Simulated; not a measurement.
# Structure search: one Be2S candidate

These are results of DFT PBE, scalar-relativistic, plane waves, PAW, not measurements. Cutoff 420 eV, Gaussian smearing, Γ-centred meshes. Cell and atoms relax first on a coarse mesh, the cell is then made exact in the group found at 0.06 to 0.08 Å, and last on a converged mesh; the steps can't lower the symmetry of their start. No spin polarisation.

A trial structure of Be2S was built thus: species swapped into a database cell of Ag2S (Pc, No. 7), with Be on the Ag sites. Its size is a rough estimate.

Space group Pc (No. 7). a = 3.652 Å, b = 5.260 Å, c = 5.139 Å, α = 90.00°, β = 133.21°, γ = 90.00°
```tsv
atom	site	symmetry	x	y	z
Be	2a	1	0.6888	0.0889	0.4387
Be	2a	1	0.3997	0.5680	0.2974
S	2a	1	0.0365	0.7539	0.4514
```

Formation energies are uncorrected and refer to the elements' standard structures at the same level.

**Question.** What does it relax into?

**Answer.** The symmetry stays Pc (No. 7). The volume per atom grows by 11.7 %, from 12.0 to 13.4 Å³. The shortest distance goes from 2.11 Å (Be–S) to 2.05 Å (Be–S). The end is written in a standard setting, so origin, axes and order of atoms can differ from the start's. Conventional cell: a = 3.298 Å, b = 5.826 Å, c = 4.982 Å, β = 122.9°. Be on its first site has 3 S at 2.06–2.13 Å, 1 Be at 2.30 Å and 1 Be at 2.45 Å; Be on its second site has 1 S at 2.05 Å, 1 Be at 2.30 Å and 1 Be at 2.45 Å; around S lie 4 Be at 2.05–2.13 Å.

```
Be S
1.0
     3.29831    0.00000    0.00000
     0.00000    5.82563    0.00000
    -2.70738    0.00000    4.18252
Be S
4 2
Direct
  0.20980 0.18750 0.73596
  0.08516 0.56656 0.79809
  0.20980 0.81250 0.23596
  0.08516 0.43344 0.29809
  0.95503 0.85672 0.52846
  0.95503 0.14328 0.02846
```

**Question.** How does it come out in energy, and is it a metal?

**Answer.**

- Energy over the elements: −0.08 eV/atom
- Gap on the 12×6×8 mesh of the 6-atom cell: 0 eV (a metal)

The last run used Gaussian smearing of 0.10 eV. The reference form of S is held partly by dispersion forces, which this level lacks. Symmetry constrained the relaxation, so the result can be a saddle point. Another cell of the same search, in Pnma, lies 255 meV/atom lower, so this cell isn't the stable form at this level.

Time and hardware: 3 of the runs behind this (PBE cell relaxation; inputs of 6 to 12 atoms) took 62 s to 4 min of wall time each, on one thread of Intel Xeon at 2.7 GHz. Launch command: `dft run input.yaml --threads 1 --pin off --max-ram 2560MiB --backend cpu --events-out ev --progress --plain --runs-dir out`. The hosts were shared, so the times are rough. The program was a development build.
